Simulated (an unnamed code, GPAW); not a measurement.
# Geometry or basis: what sets the conductance of disilanedithiol between two Au chains

How well does disilanedithiol between two Au chains conduct once its atoms have relaxed, and how much do cheaper levels lose?

Calculated with GPAW 26.7.0 and the unnamed code; unnamed-code plane waves; relaxation of the junction with the lead ends held; PAW set soft_1, in the first sound run; inputs show where later runs differ.

## (1) The structure

The cell holds 20 atoms: 12 Au, 2 S, 4 H and 2 Si. Its edges and angles: a = 13.402 Å, b = 10.856 Å, c = 36.516 Å, α = 90.0°, β = 90.0°, γ = 90.0°. Regions: left lead, 6 atoms (6 Au); channel, 8 atoms (2 S, 4 H and 2 Si); right lead, 6 atoms (6 Au). Vacuum lies along a and b. The structure is stacked along c, and the current runs across the ab planes.

## (2) Relaxing the atoms

Transmission follows bond lengths closely, so the atoms between the held lead ends are relaxed first, from a slightly shaken start that lets symmetry break.

input.yaml

```yaml
crystal:
  lattice:
    - [13.4022457903, 0.0, 0.0]
    - [0.0, 10.8560781198, 0.0]
    - [0.0, 0.0, 36.5163579055]
  atoms:
    - { symbol: Au, position: [0.5, 0.5, 0.0356004836] }
    - { symbol: Au, position: [0.5, 0.5, 0.1068014507] }
    - { symbol: Au, position: [0.5, 0.5, 0.1780024179] }
    - { symbol: Au, position: [0.5, 0.5, 0.2492033851] }
    - { symbol: Au, position: [0.499194907, 0.5033262706, 0.3215519487] }
    - { symbol: Au, position: [0.5007101107, 0.5011444304, 0.3912031299] }
    - { symbol: S, position: [0.374325451, 0.4986219224, 0.4364206854] }
    - { symbol: H, position: [0.4809150437, 0.2992159053, 0.4765386175] }
    - { symbol: Si, position: [0.4392883194, 0.4209124245, 0.4850089833] }
    - { symbol: H, position: [0.5259393906, 0.503662161, 0.4959529456] }
    - { symbol: H, position: [0.2414742203, 0.3327746551, 0.5234506998] }
    - { symbol: Si, position: [0.3304418875, 0.4125291995, 0.5336146097] }
    - { symbol: H, position: [0.2930206091, 0.5336783921, 0.5409082888] }
    - { symbol: S, position: [0.3945282322, 0.3483960322, 0.5815163008] }
    - { symbol: Au, position: [0.4994733432, 0.4999214421, 0.6085347731] }
    - { symbol: Au, position: [0.4946537916, 0.5017863789, 0.6809075543] }
    - { symbol: Au, position: [0.5, 0.5, 0.7507966149] }
    - { symbol: Au, position: [0.5, 0.5, 0.8219975821] }
    - { symbol: Au, position: [0.5, 0.5, 0.8931985493] }
    - { symbol: Au, position: [0.5, 0.5, 0.9643995164] }
kpoints:
  mp_grid: { grid: [1, 1, 2] }
hamiltonian:
  xc: pbe
  pseudopotentials: { kind: paw, paw: { folder: soft_1 } }
scf:
  occupations: { method: fermi_dirac, width: 0.1 }
relax:
  f_tol: 0.03
  max_steps: 80
  constraints: [{ sites: [0, 1, 2, 3, 16, 17, 18, 19] }]
```

On the command line:

```sh
$ dft run input.yaml --threads 4 --pin off --max-ram 8192MiB --backend cpu --events-out ev --progress --plain --runs-dir out
```

Numbers of over 12 decimals in the logs are rounded to 6 here.

Output:

```text
Engine: dft, x86_64-unknown-linux-gnu
Pseudopotentials: kind: paw
Pseudopotential: Au, paw, valence charge 19, recommended cutoff 420 eV (normal), soft_1/Au.paw
Pseudopotential: S, paw, valence charge 6, recommended cutoff 420 eV (normal), soft_1/S.paw
Pseudopotential: H, paw, valence charge 1, recommended cutoff 420 eV (normal), soft_1/H.paw
Pseudopotential: Si, paw, valence charge 4, recommended cutoff 420 eV (normal), soft_1/Si.paw
Functional definition: PBE
  parameter kappa = 0.804
  parameter beta = 0.066725
  exchange = pbe_x(kappa = kappa, mu = beta*pi^2/3)
  correlation = pbe_c(beta = beta)
Crystal: 20 atoms, lattice volume = 5312.978 Å³
Basis set: ecut = 420 eV, 103891 PW (Γ), exchange–correlation on 180×150×500 points (8 copies of the dense FFT grid, shifted against one another)
Bands: 152, of which v1, the nominal top of the filled ones, is band 126 counted from 1 (125 counted from 0)
Symmetry: 1 space group operations
Space group: P1 (ITA 1), of the structure as read, at distance tolerance 1.7e-4 Å
k-points: 2
Non-local potential: Au, projectors of the file, l = 0: 3, l = 1: 2, l = 2: 2, l = 3: 1
Non-local potential: S, projectors of the file, l = 0: 2, l = 1: 2, l = 2: 1
Non-local potential: H, projectors of the file, l = 0: 2, l = 1: 1
Non-local potential: Si, projectors of the file, l = 0: 2, l = 1: 2, l = 2: 1
PAW form: soft (Blöchl's): semilocal exchange-correlation on the pseudo side does not see the compensation charge
PAW one-centre angular grid: Au, 590 points (default); XC on 64 Gauss nodes
PAW one-centre angular grid: S, 110 points (default); XC on 64 Gauss nodes
PAW one-centre angular grid: H, 110 points (default); XC on 64 Gauss nodes
PAW one-centre angular grid: Si, 110 points (default); XC on 64 Gauss nodes
Initial density: superposition of atomic densities (neutral atoms: chi_scale 0, normalization atom)
Initial wavefunctions: pseudopotential atomic-orbital guess
Functional: x = pbe(κ = 0.804, μ = 0.219515), c = pbe(β = 0.066725)
SCF iter   1: F=—  HF=-160941.307966 eV  |F-HF|=—  |Δ(HF+E_count)|=         —  Δρ=1.66e-2  dr2=1.86e1  ethr=3.10e-3  ⟨swp⟩=9.5  Hψ=1732  notcnv=0  defer=21
preconditioner: auto → LDOS  [metal: Δε(μ)=0.231 eV  Ē_g=6.047 eV  σ=0.100 eV  W_gap=0.47  n_scr=408 (ndim 8)  ℏωp=6.4 eV  f_vac=0.837  D(μ)=18.07/eV (n_scr^D=48)  β→1.0]
SCF iter   2: F=—  HF=-160938.217424 eV  |F-HF|=—  |Δ(HF+E_count)|=    3.09e0  Δρ=1.08e-2  dr2=1.84e1  ethr=3.10e-3  ⟨swp⟩=4.5  Hψ=698  notcnv=0  defer=25
SCF iter   3: F=—  HF=-160936.949319 eV  |F-HF|=—  |Δ(HF+E_count)|=    1.27e0  Δρ=2.61e-3  dr2=1.89e0  ethr=3.10e-3  ⟨swp⟩=4.0  Hψ=621  notcnv=0  defer=29
SCF iter   4: F=—  HF=-160936.822011 eV  |F-HF|=—  |Δ(HF+E_count)|=   1.27e-1  Δρ=1.43e-3  dr2=4.49e-1  ethr=7.48e-4  ⟨swp⟩=3.0  Hψ=370  notcnv=0  defer=28
SCF iter   5: F=—  HF=-160936.781825 eV  |F-HF|=—  |Δ(HF+E_count)|=   4.02e-2  Δρ=4.99e-4  dr2=4.35e-2  ethr=1.78e-4  ⟨swp⟩=1.0  Hψ=276  notcnv=0  defer=28
SCF iter   6: F=—  HF=-160936.779601 eV  |F-HF|=—  |Δ(HF+E_count)|=   2.22e-3  Δρ=2.99e-4  dr2=1.87e-2  ethr=1.73e-5  ⟨swp⟩=2.0  Hψ=500  notcnv=0  defer=28
SCF iter   7: F=—  HF=-160936.777379 eV  |F-HF|=—  |Δ(HF+E_count)|=   2.22e-3  Δρ=1.35e-4  dr2=4.26e-3  ethr=7.43e-6  ⟨swp⟩=2.5  Hψ=369  notcnv=0  defer=28
SCF iter   8: F=—  HF=-160936.777447 eV  |F-HF|=—  |Δ(HF+E_count)|=   6.89e-5  Δρ=5.04e-5  dr2=3.06e-4  ethr=1.69e-6  ⟨swp⟩=2.0  Hψ=278  notcnv=0  defer=28
SCF iter   9: F=—  HF=-160936.777602 eV  |F-HF|=—  |Δ(HF+E_count)|=   1.55e-4  Δρ=2.40e-5  dr2=6.61e-5  ethr=1.22e-7  ⟨swp⟩=2.0  Hψ=427  notcnv=0  defer=28
SCF iter  10: F=—  HF=-160936.777672 eV  |F-HF|=—  |Δ(HF+E_count)|=   6.95e-5  Δρ=1.34e-5  dr2=2.75e-5  ethr=8.93e-9  ⟨swp⟩=5.0  Hψ=1112  notcnv=0
SCF iter  11: F=-160936.777691 eV  HF=-160936.777688 eV  |F-HF|=2.97e-6  |Δ(HF+E_count)|=   1.65e-5  Δρ=6.41e-6  dr2=4.96e-6  ethr=8.93e-9  ⟨swp⟩=4.0  Hψ=928  notcnv=0
SCF 1 converged in 11 iterations: F = -160936.777691 eV  dr2 = 4.96e-6
  greatest PAW one-centre occupation: 1.000 electrons in one spin orbital (limit 2), on the Au atom at site 5 (counted from 0), in its partial waves of l = 0
relax step   1: F+E_penalty+E_count = -160936.77769105 eV  Δ(F+E_penalty+E_count) = +0.000e0 eV  max|allowed force component| = 1.334e0 eV/Å  Δτ_max = 0.0000 Å  (11 SCF iters, dr2 threshold 2.25e-5 eV, accepted)
Initial density: handed on by an earlier stage of this run
Initial wavefunctions: those handed on with the density
iter 1 solved again at ethr=3.64e-4 eV; its pass at ethr=3.10e-3 eV (dr2=9.18e-1 eV) is discarded
SCF iter   1: F=—  HF=-160937.322452 eV  |F-HF|=—  |Δ(HF+E_count)|=         —  Δρ=3.05e-3  dr2=7.82e-1  ethr=3.64e-4  ⟨swp⟩=1.0  Hψ=1218  notcnv=0  defer=28
preconditioner: auto → LDOS  [metal: Δε(μ)=0.065 eV  Ē_g=6.375 eV  σ=0.100 eV  W_gap=0.16  n_scr=408 (ndim 8)  ℏωp=6.4 eV  f_vac=0.845  D(μ)=13.94/eV (n_scr^D=28)  β→1.0]
SCF iter   2: F=—  HF=-160937.264234 eV  |F-HF|=—  |Δ(HF+E_count)|=   5.82e-2  Δρ=1.24e-3  dr2=1.45e-1  ethr=3.10e-4  ⟨swp⟩=3.0  Hψ=504  notcnv=0  defer=28
SCF iter   3: F=—  HF=-160937.237808 eV  |F-HF|=—  |Δ(HF+E_count)|=   2.64e-2  Δρ=5.69e-4  dr2=3.79e-2  ethr=5.74e-5  ⟨swp⟩=2.5  Hψ=588  notcnv=0  defer=28
SCF iter   4: F=—  HF=-160937.228523 eV  |F-HF|=—  |Δ(HF+E_count)|=   9.29e-3  Δρ=1.38e-4  dr2=1.85e-3  ethr=1.50e-5  ⟨swp⟩=2.0  Hψ=472  notcnv=0  defer=28
SCF iter   5: F=—  HF=-160937.228563 eV  |F-HF|=—  |Δ(HF+E_count)|=   3.98e-5  Δρ=5.94e-5  dr2=3.89e-4  ethr=7.35e-7  ⟨swp⟩=2.0  Hψ=472  notcnv=0  defer=28
SCF iter   6: F=—  HF=-160937.228792 eV  |F-HF|=—  |Δ(HF+E_count)|=   2.29e-4  Δρ=2.88e-5  dr2=9.79e-5  ethr=1.54e-7  ⟨swp⟩=2.0  Hψ=426  notcnv=0  defer=28
SCF iter   7: F=-160937.228881 eV  HF=-160937.228873 eV  |F-HF|=7.62e-6  |Δ(HF+E_count)|=   8.12e-5  Δρ=1.32e-5  dr2=2.04e-5  ethr=3.89e-8  ⟨swp⟩=4.0  Hψ=950  notcnv=0
SCF 2 converged in 7 iterations: F = -160937.228881 eV  dr2 = 2.04e-5
relax step   2: F+E_penalty+E_count = -160937.22888094 eV  Δ(F+E_penalty+E_count) = -4.512e-1 eV  max|allowed force component| = 3.874e-1 eV/Å  Δτ_max = 0.1949 Å  (7 SCF iters, dr2 threshold 1.00e-4 eV, accepted)
SCF iter   1: F=—  HF=-160937.394018 eV  |F-HF|=—  |Δ(HF+E_count)|=         —  Δρ=1.76e-3  dr2=1.84e-1  ethr=1.53e-3  ⟨swp⟩=5.5  Hψ=802  notcnv=0  defer=28
preconditioner: auto → LDOS  [metal: Δε(μ)=0.073 eV  Ē_g=6.378 eV  σ=0.100 eV  W_gap=0.18  n_scr=408 (ndim 8)  ℏωp=6.4 eV  f_vac=0.845  D(μ)=14.13/eV (n_scr^D=28)  β→1.0]
SCF iter   2: F=—  HF=-160937.395669 eV  |F-HF|=—  |Δ(HF+E_count)|=   1.65e-3  Δρ=1.06e-3  dr2=1.30e-1  ethr=7.30e-5  ⟨swp⟩=2.0  Hψ=593  notcnv=0  defer=28
[...]
relax step  15: F+E_penalty+E_count = -160938.18701772 eV  Δ(F+E_penalty+E_count) = -1.140e-2 eV  max|allowed force component| = 1.568e-1 eV/Å  Δτ_max = 0.1911 Å  (8 SCF iters, dr2 threshold 2.96e-6 eV, accepted)
relax step  16: F+E_penalty+E_count = -160938.19166330 eV  Δ(F+E_penalty+E_count) = -4.646e-3 eV  max|allowed force component| = 1.661e-1 eV/Å  Δτ_max = 0.1953 Å  (7 SCF iters, dr2 threshold 2.24e-5 eV, accepted)
relax step  17: F+E_penalty+E_count = -160938.19665094 eV  Δ(F+E_penalty+E_count) = -4.988e-3 eV  max|allowed force component| = 1.593e-1 eV/Å  Δτ_max = 0.1198 Å  (6 SCF iters, dr2 threshold 2.76e-5 eV, accepted)
relax step  18: F+E_penalty+E_count = -160938.19867169 eV  Δ(F+E_penalty+E_count) = -2.021e-3 eV  max|allowed force component| = 7.819e-2 eV/Å  Δτ_max = 0.0634 Å  (5 SCF iters, dr2 threshold 2.33e-5 eV, accepted)
relax step  19: F+E_penalty+E_count = -160938.20096816 eV  Δ(F+E_penalty+E_count) = -2.296e-3 eV  max|allowed force component| = 7.557e-2 eV/Å  Δτ_max = 0.0762 Å  (7 SCF iters, dr2 threshold 1.47e-6 eV, accepted)
relax step  20: F+E_penalty+E_count = -160938.20195207 eV  Δ(F+E_penalty+E_count) = -9.839e-4 eV  max|allowed force component| = 4.620e-2 eV/Å  Δτ_max = 0.0219 Å  (6 SCF iters, dr2 threshold 1.38e-6 eV, accepted)
relax step  21: F+E_penalty+E_count = -160938.20258695 eV  Δ(F+E_penalty+E_count) = -6.349e-4 eV  max|allowed force component| = 2.675e-2 eV/Å  Δτ_max = 0.0380 Å  (8 SCF iters, accepted)
relax step  22: F+E_penalty+E_count = -160938.20359708 eV  Δ(F+E_penalty+E_count) = -1.010e-3 eV  max|allowed force component| = 2.345e-2 eV/Å  Δτ_max = 0.0955 Å  (9 SCF iters, accepted)
relax step  23: F+E_penalty+E_count = -160938.20450127 eV  Δ(F+E_penalty+E_count) = -9.042e-4 eV  max|allowed force component| = 5.133e-2 eV/Å  Δτ_max = 0.1143 Å  (9 SCF iters, accepted)
relax step  24: F+E_penalty+E_count = -160938.20526657 eV  Δ(F+E_penalty+E_count) = -7.653e-4 eV  max|allowed force component| = 5.859e-2 eV/Å  Δτ_max = 0.1186 Å  (8 SCF iters, dr2 threshold 2.02e-6 eV, accepted)
relax step  25: F+E_penalty+E_count = -160938.20571124 eV  Δ(F+E_penalty+E_count) = -4.447e-4 eV  max|allowed force component| = 3.864e-2 eV/Å  Δτ_max = 0.0320 Å  (6 SCF iters, dr2 threshold 3.43e-6 eV, accepted)
relax step  26: F+E_penalty+E_count = -160938.20621543 eV  Δ(F+E_penalty+E_count) = -5.042e-4 eV  max|allowed force component| = 3.419e-2 eV/Å  Δτ_max = 0.0596 Å  (9 SCF iters, accepted)
relax step  27: F+E_penalty+E_count = -160938.20546477 eV  Δ(F+E_penalty+E_count) = +7.507e-4 eV  max|allowed force component| = 5.394e-2 eV/Å  Δτ_max = 0.0507 Å  (8 SCF iters, rejected (line search))
SCF iter   1: F=—  HF=-160938.208862 eV  |F-HF|=—  |Δ(HF+E_count)|=         —  Δρ=4.49e-4  dr2=7.29e-3  ethr=2.74e-5  ⟨swp⟩=6.0  Hψ=874  notcnv=0  defer=14
preconditioner: auto → LDOS  [metal: Δε(μ)=0.134 eV  Ē_g=6.455 eV  σ=0.100 eV  W_gap=0.31  n_scr=408 (ndim 8)  ℏωp=6.4 eV  f_vac=0.846  D(μ)=12.36/eV (n_scr^D=22)  β→1.0]
SCF iter   2: F=—  HF=-160938.208050 eV  |F-HF|=—  |Δ(HF+E_count)|=   8.12e-4  Δρ=1.64e-4  dr2=2.86e-3  ethr=2.89e-6  ⟨swp⟩=2.0  Hψ=580  notcnv=0  defer=15
SCF iter   3: F=—  HF=-160938.207528 eV  |F-HF|=—  |Δ(HF+E_count)|=   5.23e-4  Δρ=7.42e-5  dr2=7.13e-4  ethr=1.14e-6  ⟨swp⟩=2.0  Hψ=505  notcnv=0  defer=15
SCF iter   4: F=—  HF=-160938.207369 eV  |F-HF|=—  |Δ(HF+E_count)|=   1.59e-4  Δρ=1.87e-5  dr2=3.12e-5  ethr=2.83e-7  ⟨swp⟩=2.0  Hψ=502  notcnv=0  defer=15
SCF iter   5: F=—  HF=-160938.206518 eV  |F-HF|=—  |Δ(HF+E_count)|=   8.51e-4  Δρ=6.89e-6  dr2=5.06e-6  ethr=1.24e-8  ⟨swp⟩=2.5  Hψ=506  notcnv=0  defer=15
SCF iter   6: F=—  HF=-160938.206528 eV  |F-HF|=—  |Δ(HF+E_count)|=   9.13e-6  Δρ=3.13e-6  dr2=9.00e-7  ethr=2.01e-9  ⟨swp⟩=2.0  Hψ=476  notcnv=0  defer=15
SCF iter   7: F=—  HF=-160938.206532 eV  |F-HF|=—  |Δ(HF+E_count)|=   4.74e-6  Δρ=1.54e-6  dr2=2.35e-7  ethr=3.57e-10  ⟨swp⟩=2.0  Hψ=425  notcnv=0  defer=15
SCF iter   8: F=-160938.206534 eV  HF=-160938.206533 eV  |F-HF|=1.52e-7  |Δ(HF+E_count)|=   1.05e-6  Δρ=6.38e-7  dr2=4.29e-8  ethr=3.97e-11  ⟨swp⟩=5.0  Hψ=1125  notcnv=0
SCF 28 converged in 8 iterations: F = -160938.206534 eV  dr2 = 4.29e-8
relax step  28: F+E_penalty+E_count = -160938.20653355 eV  Δ(F+E_penalty+E_count) = -3.181e-4 eV  max|allowed force component| = 5.223e-3 eV/Å  Δτ_max = 0.0203 Å  (8 SCF iters, accepted)
SCF converged after 8 iterations
Free energy (F): -160938.206534 eV
Harris-Foulkes:  -160938.206533 eV  (|F-HF|=1.52e-7)
Internal energy: -160937.766934 eV  (E = F + TS)
E sigma→0 (E₀):  -160937.986734 eV
Entropy (-TS):   -0.439599 eV (-21.980 meV/atom)
Fermi energy:    -4.995406 eV
--- Per-component energies (eV) ---
  E_band       = -8022.359321
  E_kinetic    = 7288.035331
  E_local      = -94730.619346  (includes V_loc(G=0)·N_el)
  E_nonlocal   = 1297.968314
  E_hartree    = 43168.390987
  E_xc         = -2884.032745
  E_vxc        = -3405.289166  (∫ρ·V_xc dr)
  E_paw        = -119035.885678  (= ΣΔE_a)
  E_vpaw       = -4809.238301  (= ΣTr[D̂ρ^β])
  E_aug_tail   = 0.015876  (compensation charges beyond the density's cutoff)
  E_ewald      = 3958.360327
  E_smearing   = -0.439599  (= −TS)
  E_closure    = 0.000000  (closes the sum)
  Σ components = -160938.206534   (vs F -160938.206534, Δ=0.00e0)
--- Forces (eV/Å), atoms counted from 1 ---
  atom   1  Au     0.02289891     0.03237038     0.01464557
  atom   2  Au     0.01460438     0.01523094    -0.03906742
  atom   3  Au    -0.11752966    -0.17293483     0.08907191
  atom   4  Au     0.07782091     0.13014505     0.07643800
  atom   5  Au     0.00035446     0.00072695     0.00131438
  atom   6  Au     0.00088249    -0.00064238     0.00021103
  atom   7  S     -0.00214545     0.00139038    -0.00204651
  atom   8  H     -0.00020535    -0.00427066     0.00069861
  atom   9  Si    -0.00322771     0.00154454     0.00522270
  atom  10  H      0.00193050     0.00106636     0.00095437
  atom  11  H     -0.00402698    -0.00056453    -0.00112158
  atom  12  Si     0.00308184    -0.00434254    -0.00439810
  atom  13  H      0.00116229     0.00216836     0.00019783
  atom  14  S      0.00058764    -0.00205323     0.00127975
  atom  15  Au    -0.00128814    -0.00028966    -0.00061157
  atom  16  Au     0.00023576    -0.00090842    -0.00092287
  atom  17  Au     0.11095358     0.10606175    -0.07738065
  atom  18  Au    -0.14433639    -0.15062099    -0.08931577
  atom  19  Au     0.01155588     0.01704211     0.03985081
  atom  20  Au     0.02672764     0.02890302    -0.01501581
  max |Σ_I F_I| component: 3.66e-5 eV/Å
--- Relaxed structure (28 steps of the walk, 27 accepted, 0 SCFs on fresh bases) ---
  F+E_penalty+E_count = -160938.20653355 eV   max|allowed force component| = 5.223e-3 eV/Å
  atoms:
    - { symbol: Au, position: [0.5, 0.5, 0.035600] }
    - { symbol: Au, position: [0.5, 0.5, 0.106801] }
    - { symbol: Au, position: [0.5, 0.5, 0.178002] }
    - { symbol: Au, position: [0.5, 0.5, 0.249203] }
    - { symbol: Au, position: [0.441744, 0.396318, 0.308934] }
    - { symbol: Au, position: [0.449842, 0.484425, 0.374347] }
    - { symbol: S, position: [0.391199, 0.496170, 0.432255] }
    - { symbol: H, position: [0.492149, 0.278585, 0.469047] }
    - { symbol: Si, position: [0.495324, 0.416207, 0.470367] }
    - { symbol: H, position: [0.600177, 0.458834, 0.464960] }
    - { symbol: H, position: [0.325499, 0.438852, 0.530935] }
    - { symbol: Si, position: [0.432693, 0.476761, 0.529466] }
    - { symbol: H, position: [0.440208, 0.612789, 0.534743] }
    - { symbol: S, position: [0.521498, 0.372298, 0.567568] }
    - { symbol: Au, position: [0.498231, 0.439464, 0.625508] }
    - { symbol: Au, position: [0.430699, 0.408489, 0.690890] }
    - { symbol: Au, position: [0.5, 0.5, 0.750797] }
    - { symbol: Au, position: [0.5, 0.5, 0.8219975821] }
    - { symbol: Au, position: [0.5, 0.5, 0.8931985493] }
    - { symbol: Au, position: [0.5, 0.5, 0.9643995164] }
```

Elapsed: 5.3 min, on 4 threads of Intel Xeon 6975P-C (Granite Rapids), shared host; peak memory 7.1 GiB.

The steps of the relaxation (22 of 28):

| step | energy less that of the first step (eV) | largest force component (eV/Å) |
| --- | --- | --- |
| 1 | 0.0000 | 1.3342 |
| 2 | -0.4512 | 0.3874 |
| 4 | -0.7031 | 0.1926 |
| 5 | -0.8258 | 0.1668 |
| 6 | -0.9486 | 0.2524 |
| 7 | -1.0730 | 0.2831 |
| 9 | -1.2578 | 0.2036 |
| 10 | -1.2976 | 0.2223 |
| 11 | -1.3342 | 0.2823 |
| 13 | -1.3783 | 0.1091 |
| 14 | -1.3979 | 0.1041 |
| 15 | -1.4093 | 0.1568 |
| 16 | -1.4140 | 0.1661 |
| 18 | -1.4210 | 0.0782 |
| 19 | -1.4233 | 0.0756 |
| 20 | -1.4243 | 0.0462 |
| 22 | -1.4259 | 0.0234 |
| 23 | -1.4268 | 0.0513 |
| 24 | -1.4276 | 0.0586 |
| 25 | -1.4280 | 0.0386 |
| 27 | -1.4278 | 0.0539 |
| 28 | -1.4288 | 0.0052 |

Relaxation step 27 was tried and not accepted.

The atoms that moved most (Å):

| atom | dx | dy | dz | length |
| --- | --- | --- | --- | --- |
| H13 | 1.973 | 0.859 | -0.225 | 2.163 |
| S14 | 1.702 | 0.259 | -0.509 | 1.795 |
| H11 | 1.126 | 1.152 | 0.273 | 1.634 |
| H10 | 0.995 | -0.487 | -1.132 | 1.584 |
| Si12 | 1.370 | 0.697 | -0.151 | 1.545 |
| Au5 | -0.770 | -1.162 | -0.461 | 1.468 |
| Au16 | -0.857 | -1.013 | 0.365 | 1.376 |
| Au6 | -0.682 | -0.182 | -0.616 | 0.936 |

This step gave:

| Item | Value |
| --- | --- |
| free energy | -160938.2065 eV |
| smearing term TS | 0.4396 eV |
| symmetry operations | 1 |

The relaxation lowered the energy of the cell by 1.43 eV.

(Continued in part 2 of 3.)

[Logs are printed without paths, hosts, clocks, repeated set-up lines and the standing remarks that a program may print on its own settings, such as how far it seeks lower states.]

[Hosts, paths, dates, database ids (printed as entryN), source tags and the programs' standing remarks are cut or masked in the printed files.]
